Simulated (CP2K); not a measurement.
# WSe2 at PBE/SZV: moving one setting at a time, part 2 of 2

Which settings matter? One reference run, then one change at a time; some changes are unwise on purpose.

CP2K 2026.2. The steps go on from the part before.

## Step 6: Change: XC_FUNCTIONAL = OLYP

Contents of run.inp:

```
&GLOBAL
 PROJECT run
 RUN_TYPE ENERGY_FORCE
 PRINT_LEVEL LOW
&END GLOBAL
&FORCE_EVAL
 METHOD QS
 STRESS_TENSOR ANALYTICAL
 &DFT
  BASIS_SET_FILE_NAME BASIS_MOLOPT
  POTENTIAL_FILE_NAME GTH_POTENTIALS
  &QS
   EXTRAPOLATION USE_GUESS
  &END QS
  &MGRID
   CUTOFF 350
   REL_CUTOFF 50
  &END MGRID
  &XC
   &XC_FUNCTIONAL OLYP
   &END XC_FUNCTIONAL
  &END XC
  &KPOINTS
   SCHEME MONKHORST-PACK 5 5 5
   SYMMETRY F
   FULL_GRID F
  &END KPOINTS
  &SCF
   ADDED_MOS 9
   EPS_SCF 1e-6
   MAX_SCF 80
   &DIAGONALIZATION
   &END DIAGONALIZATION
   &MIXING
    METHOD BROYDEN_MIXING
    ALPHA 0.3
   &END MIXING
   &SMEAR
    METHOD FERMI_DIRAC
    ELECTRONIC_TEMPERATURE [K] 232
   &END SMEAR
   &PRINT
    &ITERATION_INFO
    &END ITERATION_INFO
   &END PRINT
  &END SCF
  &PRINT
   &BAND_STRUCTURE
    FILE_NAME bands.bs
    ADDED_MOS 6
    &KPOINT_SET
     UNITS B_VECTOR
     SPECIAL_POINT 0.00000000 0.00000000 0.00000000
     NPOINTS 0
    &END KPOINT_SET
    &KPOINT_SET
     UNITS B_VECTOR
     SPECIAL_POINT -0.50000000 -0.50000000 -0.50000000
     NPOINTS 0
    &END KPOINT_SET
    &KPOINT_SET
     UNITS B_VECTOR
     SPECIAL_POINT -0.50000000 -0.18065981 -0.81934019
     NPOINTS 0
    &END KPOINT_SET
    &KPOINT_SET
     UNITS B_VECTOR
     SPECIAL_POINT -0.18065981 0.18065981 -0.50000000
     NPOINTS 0
    &END KPOINT_SET
    &KPOINT_SET
     UNITS B_VECTOR
     SPECIAL_POINT 0.00000000 0.00000000 -0.50000000
     NPOINTS 0
    &END KPOINT_SET
    &KPOINT_SET
     UNITS B_VECTOR
     SPECIAL_POINT 0.00000000 0.34032990 -0.34032990
     NPOINTS 0
    &END KPOINT_SET
    &KPOINT_SET
     UNITS B_VECTOR
     SPECIAL_POINT -0.34032990 0.00000000 -0.65967010
     NPOINTS 0
    &END KPOINT_SET
    &KPOINT_SET
     UNITS B_VECTOR
     SPECIAL_POINT -0.50000000 0.00000000 -0.50000000
     NPOINTS 0
    &END KPOINT_SET
    &KPOINT_SET
     UNITS B_VECTOR
     SPECIAL_POINT 0.00000000 0.18229200 -0.18489600
     NPOINTS 0
    &END KPOINT_SET
    &KPOINT_SET
     UNITS B_VECTOR
     SPECIAL_POINT -0.16259383 0.16259383 -0.50000000
     NPOINTS 0
    &END KPOINT_SET
   &END BAND_STRUCTURE
  &END PRINT
 &END DFT
 &SUBSYS
  &CELL
   A 6.85029154 0.00000000 0.00000000
   B 6.05439981 3.20479908 0.00000000
   C 6.05439981 1.50357218 2.83019573
  &END CELL
  &COORD
   SCALED
   W -0.00001831 -0.00001831 -0.00001831
   Se 0.41765043 0.41765043 0.41765043
   Se 0.24903455 0.24903455 0.24903455
  &END COORD
  &KIND W
   BASIS_SET SZV-MOLOPT-SR-GTH
   POTENTIAL GTH-PBE
  &END KIND
  &KIND Se
   BASIS_SET SZV-MOLOPT-SR-GTH
   POTENTIAL GTH-PBE
  &END KIND
 &END SUBSYS
 &PRINT
  &STRESS_TENSOR
  &END STRESS_TENSOR
  &FORCES
  &END FORCES
 &END PRINT
&END FORCE_EVAL
```

Launch:

```
> cp2k.psmp -i run.inp
```

The log of the run, cut to the lines that bear on the results:

```text
[...]
 CP2K| version string:                                       CP2K version 2026.2
[...]
                             - Atoms:                                          3
[...]
                             - Spherical basis functions:                     18
[...]
 Number of electrons:                                                         26
[...]
     1 NoMix/Diag. 0.30E+00    0.8     1.53716561       -87.5088711214 -8.75E+01
[...]
    12 Broy./Diag. 0.30E+00    1.2     0.00000037       -86.9934311213 -1.52E-06
  *** SCF run converged in    12 steps ***
[...]
  Overlap energy of the core charge distribution:               0.00000001272606
  Self energy of the core charge distribution:               -142.21510853262618
  Core Hamiltonian energy:                                     32.44436017876136
  Hartree energy:                                              34.87052603006767
  Exchange-correlation energy:                                -12.09320881025744
  Electronic entropic energy:                                  -0.00000000000004
  Fermi energy:                                                 0.33863203222864
  Total energy:                                               -86.99343112132853
  Total energy (extrapolated to T->0):                        -86.99343112132850
[...]
 ENERGY| Total FORCE_EVAL ( QS ) energy [hartree]            -86.993428828925005
 FORCES| Atomic forces [hartree/bohr]
 FORCES|   Atom     x               y               z               |f|
 FORCES|      1 -1.21978274E-04 -3.03239809E-05 -1.82430357E-05   1.27008076E-04
 FORCES|      2  2.01226129E-02  4.99735564E-03  3.00390655E-03   2.09503357E-02
 FORCES|      3 -2.00104403E-02 -4.96946684E-03 -2.98712730E-03   2.08335367E-02
 FORCES| Sum    -9.80569398E-06 -2.43518259E-06 -1.46378386E-06
 FORCES| Total atomic force                                       1.02090358E-05
 STRESS| Analytical stress tensor [bar]
 STRESS|                        x                   y                   z
 STRESS|      x        1.44226956242E+05   4.85256014725E+03   2.91717117960E+03
 STRESS|      y        4.85256014725E+03   1.25892802435E+05   7.24425999976E+02
 STRESS|      z        2.91717117960E+03   7.24425999976E+02   1.25121461286E+05
 STRESS| 1/3 Trace                                             1.31747073321E+05
 STRESS| Determinant                                           2.26777456164E+15
[...]
```

Wall time 17 s (2 threads of Intel Xeon Platinum 8488C (Sapphire Rapids), shared host); peak memory 0.47 GiB.

Totals of another method or basis aren't compared here.

## Step 7: Change: XC_FUNCTIONAL = BP

run.inp, as its differences from that of step 6:

```diff
@@ -19,3 +19,3 @@
   &XC
-   &XC_FUNCTIONAL OLYP
+   &XC_FUNCTIONAL BP
    &END XC_FUNCTIONAL
```

Launch:

```
> cp2k.psmp -i run.inp
```

The log of the run, cut to the lines that bear on the results:

```text
[...]
 CP2K| version string:                                       CP2K version 2026.2
[...]
                             - Atoms:                                          3
[...]
                             - Spherical basis functions:                     18
[...]
 Number of electrons:                                                         26
[...]
     1 NoMix/Diag. 0.30E+00    0.8     1.54029293       -87.6195627795 -8.76E+01
[...]
    12 Broy./Diag. 0.30E+00    1.2     0.00000064       -87.1017371235  4.16E-07
  *** SCF run converged in    12 steps ***
[...]
  Overlap energy of the core charge distribution:               0.00000001272606
  Self energy of the core charge distribution:               -142.21510853262618
  Core Hamiltonian energy:                                     32.42727188504082
  Hartree energy:                                              34.88417654172861
  Exchange-correlation energy:                                -12.19807703033901
  Electronic entropic energy:                                  -0.00000000000038
  Fermi energy:                                                 0.32283067926804
  Total energy:                                               -87.10173712347006
  Total energy (extrapolated to T->0):                        -87.10173712346986
[...]
 ENERGY| Total FORCE_EVAL ( QS ) energy [hartree]            -87.101733307072621
 FORCES| Atomic forces [hartree/bohr]
 FORCES|   Atom     x               y               z               |f|
 FORCES|      1 -1.83575032E-04 -4.56212493E-05 -2.74370122E-05   1.91138380E-04
 FORCES|      2  3.04562797E-02  7.56365773E-03  4.54650599E-03   3.17090619E-02
 FORCES|      3 -3.02722838E-02 -7.51793198E-03 -4.51900616E-03   3.15174854E-02
 FORCES| Sum     4.20810349E-07  1.04506163E-07  6.28161135E-08
 FORCES| Total atomic force                                       4.38119564E-07
 STRESS| Analytical stress tensor [bar]
 STRESS|                        x                   y                   z
 STRESS|      x        1.60493640718E+05   2.78820854118E+03   1.67629447686E+03
 STRESS|      y        2.78820854118E+03   1.49959289835E+05   4.16262213379E+02
 STRESS|      z        1.67629447686E+03   4.16262213379E+02   1.49515391112E+05
 STRESS| 1/3 Trace                                             1.53322773888E+05
 STRESS| Determinant                                           3.59685588032E+15
[...]
```

Run time: 18 s. Hardware: 2 threads of Intel Xeon Platinum 8488C (Sapphire Rapids), shared host; peak memory 0.46 GiB.

Totals of another method or basis aren't compared here.

## Step 8: Change: MAX_SCF = 4

run.inp, as its differences from that of step 7:

```diff
@@ -19,3 +19,3 @@
   &XC
-   &XC_FUNCTIONAL BP
+   &XC_FUNCTIONAL PBE
    &END XC_FUNCTIONAL
@@ -30,3 +30,3 @@
    EPS_SCF 1e-6
-   MAX_SCF 80
+   MAX_SCF 4
    &DIAGONALIZATION
```

Launch:

```
> cp2k.psmp -i run.inp
```

The log of the run:

```text
[... start of the log left out ...]
  Exchange-correlation energy:                                -12.09613091852858
  Electronic entropic energy:                                  -0.00000000000046
  Fermi energy:                                                 0.34203226792037

  Total energy:                                               -87.01032361240854
  Total energy (extrapolated to T->0):                        -87.01032361240831

 *******************************************************************************
 *   ___                                                                       *
 *  /   \                                                                      *
 * [ABORT]                                                                     *
 *  \___/     SCF run NOT converged. To continue the calculation regardless,   *
 *    |             please set the keyword IGNORE_CONVERGENCE_FAILURE.         *
 *  O/|                                                                        *
 * /| |                                                                        *
 *******************************************************************************

 ===== Routine Calling Stack =====

            4 scf_env_do_scf
            3 qs_energies
            2 qs_forces
            1 CP2K
--------------------------------------------------------------------------
MPI_ABORT was invoked on rank 0 in communicator MPI_COMM_WORLD
  Proc: [[49180,0],0]
  Errorcode: 1

NOTE: invoking MPI_ABORT causes Open MPI to kill all MPI processes.
You may or may not see output from other processes, depending on
exactly when Open MPI kills them.
--------------------------------------------------------------------------
```

Run time: 7.1 s. Hardware: 2 threads of Intel Xeon Platinum 8488C (Sapphire Rapids), shared host; peak memory 0.45 GiB.

The run did not converge: «SCF run NOT converged».

## Step 9: Results

The summary covers parts 1 to 2.

| change | ends | gap (eV) | energy (meV/atom) | pressure (GPa) | time |
| --- | --- | --- | --- | --- | --- |
| none | converged | 0.83 | 0 | 14.3 | 18 s |
| EPS_SCF = 1e-9 | converged | 0.00 | 0.0 | 0.0 | 26 s |
| ELECTRONIC_TEMPERATURE = 1000 | converged | 0.00 | 0.0 | 0.0 | 18 s |
| CUTOFF = 1000 | converged | 0.00 | 0.0 | 0.0 | 48 s |
| XC_FUNCTIONAL = OLYP | converged | +0.02 | – | -1.1 | 17 s |
| XC_FUNCTIONAL = BP | converged | 0.00 | – | +1.0 | 18 s |
| MAX_SCF = 4 | not converged | – | – | – | 7.1 s |

The first row holds values, the others changes from it. Keys are the program's: temperature in eV (tblite) or K (CP2K), cutoffs in Ry, CUTOFP in Å. The numerical settings tried leave the energy within 0.5 meV/atom. 1 of the 6 changes gave no result. The changed runs test settings; they are no properties of the crystal.
